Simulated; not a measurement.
HgF2, HgBr2, HgI2: one prototype (fluorite), with F, Br, I on the same site. Each was relaxed with r2SCAN in a PAW code, and the gaps are read on those cells (d direct, i indirect). All cells are spin-unpolarised, without nuclear motion, and some may be hypothetical.

```json
{"compound": "HgF2", "a (Å)": "5.547", "gap, PBE (eV)": "0.94 d (Γ)", "gap, r2SCAN (eV)": "1.50 d (Γ)"}
{"compound": "HgBr2", "a (Å)": "7.026", "gap, PBE (eV)": "none (overlap 1.00)", "gap, r2SCAN (eV)": "none (overlap 0.75)"}
{"compound": "HgI2", "a (Å)": "7.679", "gap, PBE (eV)": "none (overlap 0.96)", "gap, r2SCAN (eV)": "none (overlap 0.98)"}
```

From HgF2 to HgBr2, a changes by +1.480 Å. From HgBr2 to HgI2, a changes by +0.652 Å.

No spin-orbit coupling is included; it can move band edges with weight on the heavy atoms by tenths of an eV.

Overlapping bands make a metal at that level, for which these meshes are coarse; small forces, stresses and energy differences are uncertain.

Timing: 13 timed runs behind this (inputs of 3 atoms) took 2.1 to 31 s of wall time each (median 7.1 s), on 2 threads of Arm Neoverse N1 or Arm Neoverse V1. The hosts were shared with other jobs. The program was a development build.
